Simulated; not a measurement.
Input

```yaml
crystal:
  lattice:
    - [-1.7849503314, 2.1702235961, 1.5892711433]
    - [2.1702235961, -1.7849503314, 1.5892711433]
    - [3.6372536133, 3.6372536133, -0.8836424533]
  atoms:
    - { symbol: Zr, position: [0.0409320301, 0.9590679699, 1.0] }
    - { symbol: Zr, position: [0.7090679699, 0.2909320301, 0.5] }
hamiltonian:
  xc: lda
  pseudopotentials:
    kind: paw
    paw:
      Zr: "pseudopotentials/Zr.paw"
basis:
  ecutwfc: 420
  fft_grid_basis: typed
kpoints:
  mp_grid: { grid: [13, 13, 7], shift: [0, 0, 0] }
magnetization:
  spin_polarized: false
scf:
  occupations: { method: fermi_dirac, width: 0.1 }
  lower_state_search: "off"
output:
  stress: true
```

Terminal output

```
Warning: the record states the generating functional pbe (its physics header spells it `PBE`), which answers neither for hamiltonian.xc's functional nor for the lda family's — results may be inconsistent (PPs are generated against a specific XC)
Engine: dft, aarch64-unknown-linux-gnu
Pseudopotentials: kind: paw
Pseudopotential: Zr, paw, valence charge 12, recommended cutoff 420 eV (normal) 
Functional definition: SPW92
  exchange = slater_x
  correlation = pw_c
Crystal: 2 atoms, lattice volume = 47.073 Å³
Basis set: ecut = 420 eV, 941 PW (Γ)
Bands: 16, of which v1, the nominal top of the filled ones, is band 12 counted from 1 (11 counted from 0)
Symmetry: 4 space group operations
Space group: C2/c (ITA 15), of the structure as read, at distance tolerance 3.6e-5 Å
k-points: 322 of 1183
Non-local potential: Zr, projectors of the file, l = 0: 3, l = 1: 2, l = 2: 2, l = 3: 2
PAW form: soft (Blöchl's): semilocal exchange-correlation on the pseudo side does not see the compensation charge
PAW frozen core: Zr, regenerated for the run's functional, and the local potential with it (the file was generated under x = pbe(κ = 0.804, μ = 0.2195149727645171), c = pbe(β = 0.06672455060314922))
PAW one-centre angular grid: Zr, 590 points (default); XC on 64 Gauss nodes
Initial density: superposition of atomic densities (neutral atoms: chi_scale 0, normalization atom), corrected by the library's trained network
Initial wavefunctions: pseudopotential atomic-orbital guess
Functional: x = slater, c = lda
SCF iter   1: F=—  HF=-8154.882113 eV  |F-HF|=—  |Δ(HF+E_count)|=         —  Δρ=5.40e-3  dr2=4.67e-3  ethr=1.77e-3  ⟨swp⟩=4.7  Hψ=21879  notcnv=0
SCF iter   2: F=—  HF=-8154.880783 eV  |F-HF|=—  |Δ(HF+E_count)|=   1.33e-3  Δρ=3.07e-3  dr2=1.66e-3  ethr=1.95e-5  ⟨swp⟩=1.9  Hψ=10864  notcnv=0
SCF iter   3: F=—  HF=-8154.880738 eV  |F-HF|=—  |Δ(HF+E_count)|=   4.50e-5  Δρ=4.34e-4  dr2=4.35e-5  ethr=6.93e-6  ⟨swp⟩=2.2  Hψ=8881  notcnv=0
SCF iter   4: F=—  HF=-8154.880727 eV  |F-HF|=—  |Δ(HF+E_count)|=   1.16e-5  Δρ=1.13e-4  dr2=5.91e-6  ethr=1.81e-7  ⟨swp⟩=2.4  Hψ=8883  notcnv=0
SCF iter   5: F=—  HF=-8154.880726 eV  |F-HF|=—  |Δ(HF+E_count)|=   8.68e-7  Δρ=4.12e-5  dr2=6.59e-7  ethr=2.46e-8  ⟨swp⟩=2.0  Hψ=5962  notcnv=0
SCF iter   6: F=-8154.880726 eV  HF=-8154.880726 eV  |F-HF|=1.95e-8  |Δ(HF+E_count)|=   2.13e-7  Δρ=1.11e-5  dr2=2.99e-8  ethr=4.17e-10  ⟨swp⟩=4.0  Hψ=18437  notcnv=0
SCF 1 converged in 6 iterations: F = -8154.880726 eV  dr2 = 2.99e-8
SCF converged after 6 iterations
Free energy (F): -8154.880726 eV
Harris-Foulkes:  -8154.880726 eV  (|F-HF|=1.95e-8)
Internal energy: -8154.806625 eV  (E = F + TS)
E sigma→0 (E₀):  -8154.843675 eV
Entropy (-TS):   -0.074101 eV (-37.050 meV/atom)
Fermi energy:    13.524171 eV
--- Per-component energies (eV) ---
  E_band       = -202.995866
  E_kinetic    = 665.003136
  E_local      = -1273.851756  (includes V_loc(G=0)·N_el)
  E_nonlocal   = 169.640777
  E_hartree    = 391.794604
  E_xc         = -319.809904
  E_vxc        = -379.733430  (∫ρ·V_xc dr)
  E_paw        = -5698.633695  (= ΣΔE_a)
  E_vpaw       = -167.639299  (= ΣTr[D̂ρ^β])
  E_aug_tail   = 0.000046  (compensation charges beyond the density's cutoff)
  E_ewald      = -2089.690634
  E_core_change = 0.740802  (= ΣΔE_core)
  E_smearing   = -0.074101  (= −TS)
  E_closure    = 0.000000  (closes the sum)
  Σ components = -8154.880726   (vs F -8154.880726, Δ=0.00e0)
--- Stress (GPa, compression-positive) ---
       -7.104178      -0.250437       0.069199
       -0.250437      -7.104178       0.069199
        0.069199       0.069199      -6.844893
  P = ⅓ Tr σ = -7.0177 GPa (-70.177 kbar)
```

Run time: the run behind this (2 atoms in its input) took 4.5 s of wall time on 2 threads of Arm Neoverse V2. The host was shared, and the program was a development build.
